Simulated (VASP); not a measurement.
# GeH in VASP: further runs

Runs on GeH. Level: PBE. Tasks: relaxation of cell and atoms.

Program: VASP 6.6.1. These are calculated values, not measurements. Logs are shortened: lines on timing, memory, paths and dates and some standing lists are left out, and cuts for length are marked.

### Step 1. Starting point

The cell holds a slab with vacuum, 4 atoms: a = 3.919 Å, b = 3.919 Å, c = 21.820 Å, α = 90.00°, β = 90.00°, γ = 120.00°.

The cell was built by a generator and needn't be a form met in nature.

### Step 2. Relaxation of cell and atoms, PBE

The input, INCAR:

```
ALGO = Normal ; EDIFF = 1E-6
EDIFFG = -0.01 ; ENCUT = 600
GGA = PE ; IBRION = 2
ISIF = 3 ; ISMEAR = 0
LASPH = T ; LATTICE_CONSTRAINTS = .TRUE. .TRUE. .FALSE.
LCHARG = F ; LREAL = F
LWAVE = F ; NELM = 80
NSW = 90 ; PREC = Accurate
SIGMA = 0.03
```

The input, KPOINTS:

```
k-points
0
Gamma
  9 9 1
```

The input, POSCAR:

```
GeH
1.0
    3.9192000000      0.0000000000      0.0000000000
   -1.9596000000      3.3941267600      0.0000000000
    0.0000000000      0.0000000000     21.8200000000
Ge H
2 2
Direct
    0.3333333300      0.6666666700      0.5183318100
    0.6666666700      0.3333333300      0.4816681900
    0.3333333300      0.6666666700      0.5875343700
    0.6666666700      0.3333333300      0.4124656300
```

Potentials or basis: VASP PAW PBE potentials, release 64 (Ge_d, H).

Launch:

```bash
> cat potpaw_PBE.64/Ge_d/POTCAR potpaw_PBE.64/H/POTCAR > POTCAR
> mpirun -np 1 vasp_std > vasp.out
```

OUTCAR:

```text
EDIFF = 1E-6
   EDIFFG = -0.01
   ENCUT = 600
   GGA = PE
   IBRION = 2
   ISIF = 3
   ISMEAR = 0
   LASPH = T
   LREAL = F
   NELM = 80
   NSW = 90
   PREC = Accurate

 ion  position               nearest neighbor table
   1  0.333  0.667  0.518-   3 1.51   2 2.40   2 2.40   2 2.40
   2  0.667  0.333  0.482-   4 1.51   1 2.40   1 2.40   1 2.40
   3  0.333  0.667  0.588-   1 1.51
   4  0.667  0.333  0.412-   2 1.51

  LATTYP: Found a hexagonal cell.
 ALAT       =     3.9192000000
 C/A-ratio  =     5.5674627475

  Lattice vectors:

 A1 = (   3.9192000000,   0.0000000000,   0.0000000000)
 A2 = (  -1.9596000000,   3.3941267600,   0.0000000000)
 A3 = (   0.0000000000,   0.0000000000,  21.8200000000)

Analysis of symmetry for initial positions (statically):
=====================================================================
 Subroutine PRICEL returns:
 Original cell was already a primitive cell.

 Routine SETGRP: Setting up the symmetry group for a
 hexagonal supercell.

 Subroutine GETGRP returns: Found 12 space group operations
 (whereof 12 operations were pure point group operations)
 out of a pool of 24 trial point group operations.

The static configuration has the point symmetry D_3d.

Analysis of symmetry for dynamics (positions and initial velocities):
=====================================================================
 Subroutine PRICEL returns:
 Original cell was already a primitive cell.

 Routine SETGRP: Setting up the symmetry group for a
 hexagonal supercell.

 Subroutine GETGRP returns: Found 12 space group operations
 (whereof 12 operations were pure point group operations)
 out of a pool of 24 trial point group operations.

The dynamic configuration has the point symmetry D_3d.

 Subroutine INISYM returns: Found 12 space group operations
 (whereof 12 operations are pure point group operations),
 and found     1 'primitive' translations

----------------------------------------------------------------------------------------

                                     Primitive cell

  volume of cell :     290.2553

  direct lattice vectors                    reciprocal lattice vectors
     3.919200000  0.000000000  0.000000000     0.255154113  0.147313296  0.000000000
    -1.959600000  3.394126760  0.000000000     0.000000000  0.294626592  0.000000000
     0.000000000  0.000000000 21.820000000     0.000000000  0.000000000  0.045829514

  length of vectors
     3.919200000  3.919199998 21.820000000     0.294626592  0.294626592  0.045829514

  position of ions in fractional coordinates (direct lattice)
     0.333333330  0.666666670  0.518331810
     0.666666670  0.333333330  0.481668190
     0.333333330  0.666666670  0.587534370
     0.666666670  0.333333330  0.412465630

  ion indices of the primitive-cell ions
   primitive index   ion index
                 1           1
                 2           2
                 3           3
                 4           4

----------------------------------------------------------------------------------------

 KPOINTS: k-points

Automatic generation of k-mesh.
 Grid dimensions read from file:
 generate k-points for:    9    9    1

 Generating k-lattice:

  Cartesian coordinates                     Fractional coordinates (reciprocal lattice)
     0.028350457  0.016368144  0.000000000     0.111111111 -0.000000000  0.000000000
     0.000000000  0.032736288  0.000000000     0.000000000  0.111111111  0.000000000
     0.000000000  0.000000000  0.045829514     0.000000000  0.000000000  1.000000000

  Length of vectors
     0.032736288  0.032736288  0.045829514

  Shift w.r.t. Gamma in fractional coordinates (k-lattice)
     0.000000000  0.000000000  0.000000000

 Subroutine IBZKPT returns following result:
 ===========================================

 Found     12 irreducible k-points:

 Following reciprocal coordinates:
            Coordinates               Weight
  0.000000  0.000000  0.000000      1.000000
  0.111111 -0.000000  0.000000      6.000000
  0.222222  0.000000  0.000000      6.000000
  0.333333  0.000000  0.000000      6.000000
  0.444444  0.000000  0.000000      6.000000
  0.111111  0.111111  0.000000      6.000000
  0.222222  0.111111  0.000000     12.000000
  0.333333  0.111111  0.000000     12.000000
  0.444444  0.111111  0.000000      6.000000
  0.222222  0.222222  0.000000      6.000000
  0.333333  0.222222  0.000000     12.000000
  0.333333  0.333333  0.000000      2.000000
   k-points           NKPTS =     12   k-points in BZ     NKDIM =     12   number of bands    NBANDS=     19
   number of dos      NEDOS =    301   number of ions     NIONS =      4
   total plane-waves  NPLWV = 184320
   dimension x,y,z NGX =    32 NGY =   32 NGZ =  180
   dimension x,y,z NGXF=    64 NGYF=   64 NGZF=  360
   ions per type =               2   2
   NGX,Y,Z   is equivalent  to a cutoff of  13.57, 13.57, 13.71 a.u.
   NGXF,Y,Z  is equivalent  to a cutoff of  27.15, 27.15, 27.43 a.u.
 SYSTEM =  unknown system
   PREC   = accura    normal or accurate (medium, high low for compatibility)
   ISTART =      0    job   : 0-new  1-cont  2-samecut
   ICHARG =      2    charge: 1-file 2-atom 10-const
   ISPIN  =      1    spin polarized calculation?
   LNONCOLLINEAR =      F non collinear calculations
   LSORBIT =      F    spin-orbit coupling
   LASPH  =      T    aspherical Exc in radial PAW
   ENCUT  =  600.0 eV  44.10 Ry    6.64 a.u.   7.83  7.83 43.58*2*pi/ulx,y,z
   NELM   =     80;   NELMIN=  2; NELMDL= -5     # of ELM steps
   EDIFF  = 0.1E-05   stopping-criterion for ELM
   LREAL  =      F    real-space projection
   EDIFFG = -.1E-01   stopping-criterion for IOM
   NSW    =     90    number of steps for IOM
   IBRION =      2    ionic relax: 0-MD 1-quasi-New 2-CG
   NFREE  =      1    steps in history (QN), initial steepest desc. (CG)
   ISIF   =      3    stress and relaxation
   ISYM   =      2    0-nonsym 1-usesym 2-fastsym
   POTIM  = 0.5000    time-step for ionic-motion
   TEBEG  =    0.0;   TEEND  =   0.0 temperature during run
   PSTRESS=    0.0 pullay stress
   NELECT =      30.0000    total number of electrons
   NUPDOWN=      -1.0000    fix difference up-down
   EMIN   =  10.00;   EMAX   =-10.00  energy-range for DOS
   EFERMI =   0.00;   METHOD = LEGACY
   ISMEAR =     0;   SIGMA  =   0.03  broadening in eV -4-tet -1-fermi 0-gaus
   EFERMI_NEDOS =   21; number of points for ismear=-14 and -15
   IALGO  =     38    algorithm
   IMIX   =      4    mixing-type and parameters
     AMIX     =   0.40;   BMIX     =  1.00
     AMIX_MAG =   1.60;   BMIX_MAG =  1.00
  volume/ion in A,a.u.               =      72.56       489.68
  Fermi-wavevector in a.u.,A,eV,Ry     =   0.768284  1.451846  8.030981  0.590260
  Thomas-Fermi vector in A             =   1.869024
   LORBIT       =      0    0 simple, 1 ext, 2 COOP (PROOUT), +10 PAW based schemes
   GGA     = PE    functional components
   LHFCALC =     F    Hartree Fock is set to
   AEXX    =    0.0000 exact exchange contribution
   IVDW    =     0    specifies the selected vdW correction
   LEPSILON=     F    determine dielectric tensor
   LRPA    =     F    only Hartree local field effects (RPA)
 conjugate gradient relaxation of ions
 non-spin polarized calculation
 Gauss-broadening in eV      SIGMA  =   0.03
  energy-cutoff  :      600.00
  volume of cell :      290.26
 maximum number of plane-waves:      9717
 NGX is ok and might be reduce to    32
   NGX = 15   NGY = 15   NGZ = 87

--------------------------------------- Ionic step        1  -------------------------------------------

 number of electron      29.9999999 magnetization

 Free energy of the ion-electron system (eV)
  ---------------------------------------------------
  ext. energy  EPLUGINS =         0.00000000
  ---------------------------------------------------
  free energy    TOTEN  =       -15.31601853 eV

  energy without entropy =      -15.31601853  energy(sigma->0) =      -15.31601853

------------------------ aborting loop because EDIFF is reached ----------------------------------------

  FORCE on cell =-STRESS in cart. coord.  units (eV):
  Direction    XX          YY          ZZ          XY          YZ          ZX
  --------------------------------------------------------------------------------------
  -------------------------------------------------------------------------------------
  Total        2.0165026      2.0165026      1.7207323      0.0000000      0.0000000      0.0000000
  in kB       11.1308707     11.1308707      9.4982516      0.0000000      0.0000000      0.0000000
  external PRESSURE =      10.5866643 kB  Pullay stress =       0.0000000 kB
[... 95 lines left out ...]
  FREE ENERGIE OF THE ION-ELECTRON SYSTEM (eV)
  ---------------------------------------------------
  free  energy   TOTEN  =       -15.3983822327 eV

  energy  without entropy=      -15.3983822327  energy(sigma->0) =      -15.39838223

[... ionic steps 4 to 9 ...]

--------------------------------------- Ionic step       10  -------------------------------------------

 number of electron      30.0000008 magnetization

------------------------ aborting loop because EDIFF is reached ----------------------------------------

  FORCE on cell =-STRESS in cart. coord.  units (eV):
  Direction    XX          YY          ZZ          XY          YZ          ZX
  --------------------------------------------------------------------------------------
  -------------------------------------------------------------------------------------
  Total        0.0638825      0.0638825      0.0377384      0.0000000      0.0000000      0.0000000
  in kB        0.3274451      0.3274451      0.1934373      0.0000000      0.0000000      0.0000000
  external PRESSURE =       0.2827759 kB  Pullay stress =       0.0000000 kB
[... 61 lines left out ...]
  energy  without entropy=      -15.4107330514  energy(sigma->0) =      -15.41073305

--------------------------------------- Ionic step       12  -------------------------------------------

 number of electron      30.0000008 magnetization

 Free energy of the ion-electron system (eV)
  ---------------------------------------------------
  ext. energy  EPLUGINS =         0.00000000
  ---------------------------------------------------
  free energy    TOTEN  =       -15.41073487 eV

  energy without entropy =      -15.41073487  energy(sigma->0) =      -15.41073487

 E-fermi :  -3.3154     XC(G=0):  -2.3037

 val. band max:       -3.4987398263   @ k =   0.0000   0.0000   0.0000
 cond. band min:      -2.4727260243   @ k =   0.0000   0.0000   0.0000
 fundamental gap:      1.0260138020
 Fermi energy:        -3.3153940345

 k-point     1 :       0.0000    0.0000    0.0000
  band No.  band energies     occupation
      1     -27.4954      2.00000
      2     -27.4954      2.00000
      3     -27.4266      2.00000
      4     -27.4266      2.00000
      5     -27.3987      2.00000
      6     -27.3508      2.00000
[... 11 lines left out ...]
     18       0.6427      0.00000
     19       0.6428      0.00000
[... 271 lines left out ...]
  FREE ENERGIE OF THE ION-ELECTRON SYSTEM (eV)
  ---------------------------------------------------
  free  energy   TOTEN  =       -15.4107348673 eV

  energy  without entropy=      -15.4107348673  energy(sigma->0) =      -15.41073487

 reached required accuracy - stopping structural energy minimisation
```

Wall time 6.7 min (1 thread of Intel Xeon 6975P-C (Granite Rapids), shared host); peak memory 0.5 GiB.

Results:

* Free energy: -15.4107 eV
* Relaxed volume: 78.15 Å³/atom
* Relaxed cell: a = 4.067 Å, b = 4.067 Å, c = 21.820 Å, α = 90.00°, β = 90.00°, γ = 120.00°
* Space group after relaxing (to 0.05 Å): P-3m1 (No. 164)
* Energy gained by relaxing: 23.7 meV/atom
* Ionic steps: 12
* Band gap on the k mesh: 1.03 eV, direct

Forces in eV/Å, atoms in the order of the input:
```
Ge   0.000  0.000  0.001
Ge   0.000  0.000 -0.001
H    0.000  0.000 -0.002
H    0.000  0.000  0.002
```

The path:
```
step  energy change (eV)  largest force (eV/Å)  pressure (GPa)  volume (Å³)
   1              0.0000                0.5672            1.06       290.26
   2             -0.0819                0.2593            0.16       304.55
   3             -0.0824                0.3307            0.08       305.98
   4             -0.0910                0.2219           -0.11       313.86
   5             -0.0926                0.0829           -0.06       311.55
   6             -0.0926                0.0789           -0.08       311.67
   7             -0.0935                0.0588           -0.04       311.87
   8             -0.0947                0.0353            0.02       312.47
   9             -0.0946                0.0532            0.01       312.74
  10             -0.0947                0.0025            0.03       312.57
  11             -0.0947                0.0116            0.00       312.60
  12             -0.0947                0.0022            0.00       312.59
```

Final structure:
```cif
data_structure
_symmetry_space_group_name_H-M 'P 1'
_symmetry_Int_Tables_number 1
_cell_length_a 4.0672
_cell_length_b 4.0672
_cell_length_c 21.8200
_cell_angle_alpha 90.000
_cell_angle_beta 90.000
_cell_angle_gamma 120.000
_cell_volume 312.59
loop_
_atom_site_label
_atom_site_type_symbol
_atom_site_fract_x
_atom_site_fract_y
_atom_site_fract_z
_atom_site_occupancy
Ge1 Ge 0.33333 0.66667 0.51686 1
Ge2 Ge 0.66667 0.33333 0.48314 1
H1 H 0.33333 0.66667 0.58789 1
H2 H 0.66667 0.33333 0.41211 1
```

PBE gaps usually lie below the measured ones, often by a third to a half.

(Continued in part 2 of 2.)
